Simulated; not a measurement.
Input

```yaml
crystal:
  lattice:
    - [2.4173881801, 0.0, 0.0]
    - [-1.2086940901, 2.0935195748, 0.0]
    - [0.0, 0.0, 3.9727704062]
  atoms:
    - { symbol: Ni, position: [0.3333333333, 0.6666666667, 0.25], spin: 0.629 }
    - { symbol: Ni, position: [0.6666666667, 0.3333333333, 0.75], spin: 0.629 }
hamiltonian:
  xc: lda
  pseudopotentials:
    kind: paw
    paw:
      Ni: "pseudopotentials/Ni.paw"
basis:
  ecutwfc: 420
  fft_grid_basis: typed
kpoints:
  mp_grid: { grid: [17, 17, 9], shift: [0, 0, 0] }
magnetization:
  spin_polarized: true
scf:
  occupations: { method: fermi_dirac, width: 0.05 }
  lower_state_search: "off"
output:
  stress: true
  write_density: true
  write_potential: true
  elf: true
  volumetric_format: npy
```

and its output:

```
Warning: the record states the generating functional pbe (its physics header spells it `PBE`), which answers neither for hamiltonian.xc's functional nor for the lda family's — results may be inconsistent (PPs are generated against a specific XC)
Engine: dft, x86_64-unknown-linux-gnu
Pseudopotentials: kind: paw
Pseudopotential: Ni, paw, valence charge 18, recommended cutoff 420 eV (normal) 
Functional definition: SPW92
  exchange = slater_x
  correlation = pw_c
Crystal: 2 atoms, lattice volume = 20.106 Å³
Basis set: ecut = 420 eV, 379 PW (Γ)
Bands: 23, of which v1, the nominal top of the filled ones, is band 18 counted from 1 (17 counted from 0)
Symmetry: 24 space group operations
Space group: P63/mmc (ITA 194), of the structure as read, at distance tolerance 2.7e-5 Å
Magnetic group: BNS 194.263 (UNI 1493), of the structure as read, at distance tolerance 2.7e-5 Å
k-points: 165 of 2601
Non-local potential: Ni, projectors of the file, l = 0: 3, l = 1: 2, l = 2: 3, l = 3: 1
PAW form: soft (Blöchl's): semilocal exchange-correlation on the pseudo side does not see the compensation charge
PAW frozen core: Ni, regenerated for the run's functional, and the local potential with it (the file was generated under x = pbe(κ = 0.804, μ = 0.2195149727645171), c = pbe(β = 0.06672455060314922))
PAW one-centre angular grid: Ni, 590 points (default); XC on 64 Gauss nodes
Initial density: superposition of atomic densities (chi_scale 0.1, normalization cell)
Starting moments: Σ|m| = 1.258 μB on 2 of 2 sites
Initial wavefunctions: pseudopotential atomic-orbital guess
Functional: x = slater, c = lda
iter 1 solved again at ethr=7.05e-5 eV; its pass at ethr=3.10e-3 eV (dr2=2.54e-2 eV) is discarded
SCF iter   1: F=—  HF=-11546.706629 eV  |F-HF|=—  |Δ(HF+E_count)|=         —  Δρ=1.99e-2 (↑9.15e-3 ↓1.99e-2)  dr2=2.56e-2  dr2_m=3.27e-2  M=1.178 μB ∫|m|=1.219 μB  β_m=1.00  ethr=7.05e-5  ⟨swp⟩=1.1  Hψ=38452  notcnv=0
SCF iter   2: F=—  HF=-11546.696401 eV  |F-HF|=—  |Δ(HF+E_count)|=   1.02e-2  Δρ=7.56e-3 (↑7.56e-3 ↓4.54e-3)  dr2=1.24e-2  dr2_m=1.14e-3  M=1.164 μB ∫|m|=1.248 μB  β_m=1.00  ethr=7.05e-5  ⟨swp⟩=2.1  Hψ=13677  notcnv=0
SCF iter   3: F=—  HF=-11546.703748 eV  |F-HF|=—  |Δ(HF+E_count)|=   7.35e-3  Δρ=5.35e-3 (↑5.35e-3 ↓3.17e-3)  dr2=6.34e-3  dr2_m=4.82e-4  M=1.172 μB ∫|m|=1.267 μB  β_m=1.00  ethr=3.45e-5  ⟨swp⟩=2.2  Hψ=10100  notcnv=0
SCF iter   4: F=—  HF=-11546.711596 eV  |F-HF|=—  |Δ(HF+E_count)|=   7.85e-3  Δρ=2.73e-3 (↑2.73e-3 ↓1.16e-3)  dr2=1.67e-3  dr2_m=1.29e-4  M=1.177 μB ∫|m|=1.277 μB  β_m=1.00  ethr=1.76e-5  ⟨swp⟩=2.0  Hψ=14645  notcnv=0
SCF iter   5: F=—  HF=-11546.714805 eV  |F-HF|=—  |Δ(HF+E_count)|=   3.21e-3  Δρ=2.17e-3 (↑2.17e-3 ↓5.04e-4)  dr2=7.37e-4  dr2_m=1.54e-4  M=1.185 μB ∫|m|=1.287 μB  β_m=1.00  ethr=4.63e-6  ⟨swp⟩=1.0  Hψ=7590  notcnv=0
SCF iter   6: F=—  HF=-11546.716557 eV  |F-HF|=—  |Δ(HF+E_count)|=   1.75e-3  Δρ=1.18e-3 (↑1.18e-3 ↓4.29e-4)  dr2=8.76e-5  dr2_m=1.04e-4  M=1.192 μB ∫|m|=1.296 μB  β_m=1.00  ethr=2.05e-6  ⟨swp⟩=1.0  Hψ=7590  notcnv=0
SCF iter   7: F=—  HF=-11546.717520 eV  |F-HF|=—  |Δ(HF+E_count)|=   9.63e-4  Δρ=6.39e-4 (↑6.39e-4 ↓6.02e-4)  dr2=1.11e-6  dr2_m=6.92e-5  M=1.197 μB ∫|m|=1.303 μB  β_m=1.00  ethr=2.43e-7  ⟨swp⟩=2.0  Hψ=10784  notcnv=0
SCF iter   8: F=—  HF=-11546.718127 eV  |F-HF|=—  |Δ(HF+E_count)|=   6.07e-4  Δρ=5.44e-4 (↑4.39e-4 ↓5.44e-4)  dr2=1.47e-6  dr2_m=4.43e-5  M=1.202 μB ∫|m|=1.309 μB  β_m=1.00  ethr=3.09e-9  ⟨swp⟩=2.3  Hψ=14312  notcnv=0
SCF iter   9: F=—  HF=-11546.718528 eV  |F-HF|=—  |Δ(HF+E_count)|=   4.01e-4  Δρ=4.16e-4 (↑3.85e-4 ↓4.16e-4)  dr2=2.03e-7  dr2_m=2.94e-5  M=1.205 μB ∫|m|=1.314 μB  β_m=1.00  ethr=3.09e-9  ⟨swp⟩=2.0  Hψ=13686  notcnv=0
SCF iter  10: F=—  HF=-11546.718787 eV  |F-HF|=—  |Δ(HF+E_count)|=   2.59e-4  Δρ=3.46e-4 (↑3.46e-4 ↓3.09e-4)  dr2=1.31e-7  dr2_m=1.97e-5  M=1.208 μB ∫|m|=1.318 μB  β_m=0.30  ethr=2.78e-10  ⟨swp⟩=10.4  Hψ=68347  notcnv=0
Mixer restart at iter 10: flushing history
spin-set hold released at iteration 10 (site moments contracting): the magnetisation degrees of freedom join the quasi-Newton model from the next iteration; the mixer history was flushed
SCF iter  11: F=—  HF=-11546.719007 eV  |F-HF|=—  |Δ(HF+E_count)|=   2.20e-4  Δρ=5.00e-4 (↑4.74e-4 ↓5.00e-4)  dr2=1.12e-7  dr2_m=4.37e-5  M=1.211 μB ∫|m|=1.321 μB  β_m=0.49  ethr=2.78e-10  ⟨swp⟩=10.2  Hψ=68415  notcnv=0
SCF iter  12: F=—  HF=-11546.719263 eV  |F-HF|=—  |Δ(HF+E_count)|=   2.56e-4  Δρ=6.46e-4 (↑6.46e-4 ↓3.05e-4)  dr2=1.28e-5  dr2_m=4.13e-5  M=1.218 μB ∫|m|=1.330 μB  β_m=0.76  ethr=2.78e-10  ⟨swp⟩=11.4  Hψ=70710  notcnv=0
SCF iter  13: F=—  HF=-11546.719346 eV  |F-HF|=—  |Δ(HF+E_count)|=   8.29e-5  Δρ=1.13e-3 (↑6.47e-4 ↓1.13e-3)  dr2=3.32e-4  dr2_m=1.16e-5  M=1.223 μB ∫|m|=1.337 μB  β_m=0.52  ethr=3.11e-10  ⟨swp⟩=3.9  Hψ=22136  notcnv=0  recentre
iter 14 did not close the SCF: its close was put off for a magnetic moment that had not settled (scf_convergence_deferred on its scf_iter line)
SCF iter  14: F=-11546.719273 eV  HF=-11546.719273 eV  |F-HF|=7.24e-9  |Δ(HF+E_count)|=   7.33e-5  Δρ=9.59e-6 (↑9.59e-6 ↓8.54e-6)  dr2=6.09e-9  dr2_m=1.25e-8  M=1.222 μB ∫|m|=1.336 μB  β_m=0.61  ethr=2.78e-10  ⟨swp⟩=7.7  Hψ=64614  notcnv=0
SCF iter  15: F=-11546.719273 eV  HF=-11546.719273 eV  |F-HF|=1.24e-9  |Δ(HF+E_count)|=   8.81e-9  Δρ=3.86e-6 (↑3.18e-6 ↓3.86e-6)  dr2=6.28e-10  dr2_m=1.95e-9  M=1.222 μB ∫|m|=1.336 μB  ethr=1.69e-11  ⟨swp⟩=5.0  Hψ=40421  notcnv=0
SCF 1 converged in 15 iterations: F = -11546.719273 eV  dr2 = 6.28e-10
SCF converged after 15 iterations
Magnetization: 1.2222 μB (18.6111 up, 17.3889 down)
Absolute magnetization: 1.3377 μB (∫|ρ↑−ρ↓|, with the PAW one-centre terms)
Spin contamination: 0.0075 ħ² per cell (⟨S²⟩ above its minimum at these occupations)
Per-site moments (μB) at R_I (Å): [(0.636679753733668, 0.9971726242972442), (0.636679753733668, 0.9971726242972442)]
Free energy (F): -11546.719273 eV
Harris-Foulkes:  -11546.719273 eV  (|F-HF|=1.24e-9)
Internal energy: -11546.686183 eV  (E = F + TS)
E sigma→0 (E₀):  -11546.702728 eV
Entropy (-TS):   -0.033090 eV (-16.545 meV/atom)
Fermi energy:    19.611869 eV
--- Per-component energies (eV) ---
  E_band       = -515.055439
  E_kinetic    = 568.972875
  E_local      = -6616.362326  (includes V_loc(G=0)·N_el)
  E_nonlocal   = 1275.897393
  E_hartree    = 2762.668958
  E_xc         = -170.817427
  E_vxc        = -221.158708  (∫ρ·V_xc dr)
  E_paw        = -3124.497812  (= ΣΔE_a)
  E_vpaw       = -1047.741281  (= ΣTr[D̂ρ^β])
  E_aug_tail   = 0.001144  (compensation charges beyond the density's cutoff)
  E_ewald      = -6243.417228
  E_core_change = 0.868241  (= ΣΔE_core)
  E_smearing   = -0.033090  (= −TS)
  E_closure    = -0.000000  (closes the sum)
  Σ components = -11546.719273   (vs F -11546.719273, Δ=0.00e0)
--- Stress (GPa, compression-positive) ---
        0.505167      -0.000000      -0.000000
        0.000000       0.505167      -0.000000
       -0.000000      -0.000000      -0.071155
  P = ⅓ Tr σ = 0.3131 GPa (3.131 kbar)
--- Band table (eV; the first three rows and the last of 330) ---
  k-point 0 ↑: bands = ["-83.3284", "-83.2797", "-44.2518", "-44.0131", "-44.0131", "-43.9721", "-43.9721", "-43.9568", "9.9055", "14.2564", "16.9597", "17.0774", "17.0774", "17.3833", "17.3833", "17.8555", "17.8555", "18.9297", "18.9297", "19.0057", "25.7068", "42.7936", "45.2797"]
  k-point 1 ↑: bands = ["-83.3269", "-83.2812", "-44.2430", "-44.0119", "-44.0119", "-43.9733", "-43.9733", "-43.9659", "10.0328", "14.2035", "16.9275", "17.0506", "17.0506", "17.3523", "17.3523", "17.9253", "17.9253", "18.5392", "18.9210", "18.9210", "26.4561", "42.7444", "44.4369"]
  k-point 2 ↑: bands = ["-83.3227", "-83.2854", "-44.2177", "-44.0084", "-44.0084", "-43.9918", "-43.9769", "-43.9769", "10.4087", "13.9878", "16.8395", "17.0035", "17.0035", "17.2710", "17.2710", "17.6348", "18.0958", "18.0958", "18.8870", "18.8870", "28.2602", "41.6007", "43.0511"]
  k-point 164 ↓: bands = ["-82.4932", "-82.4926", "-43.4674", "-43.4649", "-43.4118", "-43.3974", "-43.2756", "-43.2728", "16.0055", "16.1055", "16.4478", "16.4600", "17.0839", "17.1118", "18.3557", "18.5364", "19.6336", "19.6765", "25.2596", "25.2815", "27.2551", "27.9210", "29.6435"]
```

Command:

```sh
dft run input.yaml --threads 2 --pin off --max-ram 5120MiB --backend cpu --events-out ev --progress --plain --runs-dir out
```

On 2 threads of Intel(R) Xeon(R) 6975P-C (Granite Rapids) (shared host) this took about 5.9 s of wall time and 11 s of CPU time.
